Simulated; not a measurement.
**rocksalt-structured EuO**

Level of theory: DFT, PBEsol, scalar-relativistic, collinear spin; plane waves to 420 eV with PAW datasets, 10×10×10 k-mesh, Gaussian smearing of 0.05 eV. The datasets are the program's generated set soft_2.

```xyz
2
Lattice="0.0000 2.4838 2.4838 2.4838 0.0000 2.4838 2.4838 2.4838 0.0000" Properties=species:S:1:pos:R:3 pbc="T T T"
Eu    2.4838    2.4838    2.4838
O     0.0000    0.0000    0.0000
```

The start was a prototype's sites filled with these elements; the Crystallography Open Database holds the compound in this structure.

Magnetic state: ferromagnetic, site spin moments Eu 6.52; O -0.08 μB.

The cell is relaxed to zero pressure at this level.

The cell has space group Fm-3m (read at 0.01 Å). In it the stress is 0.00, 0.00, 0.00, 0.00, 0.00, 0.00 GPa and the largest force component 0.000 eV/Å. Each change below starts from this cell, without further relaxation. Stress is in GPa, positive in compression, in the order xx, yy, zz, yz, xz, xy; energies are counted from the cell above and are free energies with the smearing's entropy, which match forces and stress in a metal.

Problem. What happens when atom 2 (O) is moved by 0.20 Å along x?

Solution. The energy changes by 76.8 meV per cell, and the force on it along the shift is -0.791 eV/Å (−F/u = 3.96 eV/Å²). Stress: 5.84, 0.35, 0.35, 0.00, 0.00, 0.00. Spin moments: Eu 6.42; O -0.09 μB.
| atom | Fx (eV/Å) | Fy | Fz |
| --- | --- | --- | --- |
| Eu1 | 0.791 | 0.000 | 0.000 |
| O2 | -0.791 | 0.000 | 0.000 |
In a harmonic crystal the energy would rise by −½F·u = ½ × 3.96 × 0.20² eV = 79.1 meV, close to the run's value; the rest is anharmonic or numerical.

Problem. What stress follows from an engineering strain of 2 % in xz, atoms carried along?

Solution. 0.01, -0.02, 0.01, 0.00, -1.18, 0.00 GPa; the energy changes by 2.3 meV per cell.
The change of the stress over the strain gives a clamped-atom stiffness of about 59 GPa for this component.
In a harmonic crystal the energy would rise by V(½Cε² − σ₀ε), with σ₀ the stress of the unstrained cell, = 2.3 meV, which matches.

Without a U the 4f levels of Eu lie too near the Fermi level, so their share of the states there, and what hangs on it, is overstated. These numbers lack spin–orbit coupling. Site moments are of spin, integrated over atomic spheres. Only parallel moments were tried, so the real magnetic order may be another. The relaxed cell is 10 % smaller in volume than the cell of this structure in the Crystallography Open Database (17.01 Å³/atom, 1963).

Time and hardware: 3 timed runs behind this (inputs of 2 atoms) needed 4.3 to 7.4 s of wall time each, on 4 threads (processor not recorded). Launch command: `dft run input.yaml --threads 4 --pin off --max-ram 4096MiB --backend cpu --events-out ev --progress --plain --runs-dir out`. The program was a development build.
